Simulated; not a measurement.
**Two states of MnCl2**

```
Mn Cl
1.0
     5.88836    0.00000    0.00000
     0.00000    5.88836    0.00000
     0.00000    0.00000    3.87072
Mn Cl
2 4
Direct
  0.00000 0.00000 0.00000
  0.50000 0.50000 0.50000
  0.30400 0.30400 0.00000
  0.69600 0.69600 0.00000
  0.80400 0.19600 0.50000
  0.19600 0.80400 0.50000
```

Level: PBE, with U_eff = 2.15 eV on Mn d (all-electron-ortho-atomic projectors); 420 eV; 3×3×5 (shifted by 0.5, 0.5, 0 steps) mesh; fermi-dirac occupations (width 0.1 eV); the program, fixed geometry.

State A: Mn1 down, Mn2 up (collinear spin). State B: Mn1 up, Mn2 up (collinear spin).

Question: Compare the two self-consistent states.

Answer: State A is lower by 16.3 meV an atom at zero smearing.

```tsv
state	free energy (meV/atom)	largest moment in a small sphere (μB)	net moment (μB/cell)	gap on mesh (eV)	pressure (GPa)	largest force (eV/Å)
A	0.0	4.41	0.00	3.29	1.9	0.09
B	16.3	4.45	10.00	2.87	2.5	0.07
```

Origin: a known structure type with other elements, at an estimated volume, so it need not be a known compound. Caveats: an odd or shifted mesh can miss the band edges, so this level's true gap may be smaller.

Run times: of two timed runs behind this (inputs of 6 atoms), the shorter took 51 s of wall time and the longer 85 s, on one thread (processor not recorded). The program was a development build.
